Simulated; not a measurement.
What DFT gives for AsPtRhS2

```
Pt Rh As S
1.0
     8.36677    0.00000    0.00000
     0.19570   -5.78838    0.00000
     0.00000    0.00000   12.24169
Pt Rh As S
2 2 2 4
Direct
  0.44939 0.75060 0.24528
  0.64579 0.23105 0.04574
  0.94360 0.74021 0.15601
  0.12942 0.26447 0.13151
  0.51516 0.13616 0.22954
  0.56146 0.63641 0.05666
  0.89177 0.34963 0.17253
  0.20616 0.85737 0.12745
  0.30520 0.36817 0.26737
  0.77034 0.86222 0.03252
```

Single point with r2SCAN, collinear spin. Cutoff 500 eV, PAW datasets, 2×3×1 Γ-centred k mesh, cold filling (width 0.1224 eV).

No atom carries over 0.3 μB, and the net moment is 0.20 μB a cell; the state need not be the lowest.

Q: What is the formation energy?

A: 0.31 eV an atom against the elements' usual phases (free molecules for gases, crystals otherwise, with no correction for O₂ or N₂), so at this geometry it isn't bound against them. Relaxing would lower it.

Q: Where is the largest force?

A: The largest is on Pt1: 2.34 eV/Å, components (-1.40, 0.80, -1.70). It makes 115° with the line to a nearest neighbour, As5 at 2.33 Å.

Q: Metal or insulator?

A: Counting bands on this mesh leaves a gap of 0.10 eV, but it is narrow, so a finer mesh and a narrower smearing would have to settle it.

Q: Give the Bader charges.

A: Bader charges in e: As +0.49 to +0.56, Rh +0.36, Pt -0.09, S -0.51 to -0.25. In the mean As gives up most and S takes most.

Origin: a slab in vacuum, so it need not be a known compound. Caveats: the exchange-correlation potential is rough where the density is thin; the k mesh is coarse if the cell is a metal; atoms or cell far from equilibrium; the gap is not wide against the smearing; stress is the mean over slab and vacuum.

The run behind this (10 atoms in its input) needed 2.4 min on 4 threads (processor not recorded). The program was a development build.
